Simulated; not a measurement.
CsMgAsH12O10 — ¹⁷O NMR of the central transition

Cell: a Materials Project structure (computed, not necessarily an observed phase), ions relaxed with PBE at fixed cell.

```cif
data_CsMgAsH12O10
_symmetry_space_group_name_H-M 'F-43m'
_symmetry_Int_Tables_number 216
_cell_length_a 10.1317
_cell_length_b 10.1317
_cell_length_c 10.1317
_cell_angle_alpha 90.000
_cell_angle_beta 90.000
_cell_angle_gamma 90.000
loop_
_atom_site_label
_atom_site_type_symbol
_atom_site_symmetry_multiplicity
_atom_site_Wyckoff_symbol
_atom_site_fract_x
_atom_site_fract_y
_atom_site_fract_z
Cs Cs 4 c 0.7500 0.2500 0.7500
Mg Mg 4 a 0.0000 0.0000 0.0000
H H 48 h 0.4430 0.2623 0.5570
As As 4 d 0.2500 0.7500 0.2500
O16 O 24 f 0.5000 0.2051 0.5000
O22 O 16 e 0.6525 0.3475 0.3475
```

One atom of each set is listed; the run and its k-mesh use a cell of 25 atoms with edges of 7.16, 7.16, 7.16 Å.

Computed with an electronic-structure code: DFT, r2SCAN, plane waves and PAW, scalar-relativistic, 500 eV cutoff, Γ-centred 4×4×4 k-points, Fermi–Dirac smearing 0.02 eV.

¹⁷O has I = 5/2 and Q = -25.58 mb (Pyykkö 2018); at 9.4 T its Larmor frequency is ν₀ = 54.3 MHz. Only the quadrupole interaction is simulated: positions count from each site's isotropic chemical shift, and J coupling is left out, as are shift anisotropy and dipolar coupling, which fast spinning averages.

**Question.** What does the ¹⁷O spectrum (fast magic-angle spinning) show for each site?

**Answer.** 

```tsv
site	first shell	C_Q (MHz)	η	P_Q (MHz)	δ_QIS (ppm)	breadth (kHz)
O16	2 H at 1.00 Å, 1 Mg at 2.08 Å	7.74	0.76	8.45	-146	18.0
O22	1 As at 1.71 Å; also 3 H at 1.62 Å	-7.90	0.00	7.90	-127	14.8
```

δ_QIS = −(ν_Q²/30ν₀²)[I(I+1) − 3/4](1 + η²/3) × 10⁶ ppm with ν_Q = 3|C_Q|/[2I(2I−1)]; it falls as 1/B₀² in ppm, and the breadth as 1/B₀ in kHz.

The broadest static pattern spans 58 kHz. The table holds for spinning faster than that; slower spinning leaves sidebands.

An axis of threefold or higher order runs through O22, so V_zz lies along it and η is zero.

The largest force is 0.7 eV/Å, so the atoms aren't at the calculated equilibrium and relaxing them would move these values.

Cost: the run behind this (25 atoms in its input) needed 43 s of wall time on one thread of Intel Xeon Platinum 8259CL (Skylake/Cascade Lake). Launch command: `dft run input.yaml --threads 1 --pin off --max-ram 2560MiB --backend cpu --events-out ev --progress --plain --runs-dir out`. The host was shared, and the program was a development build.
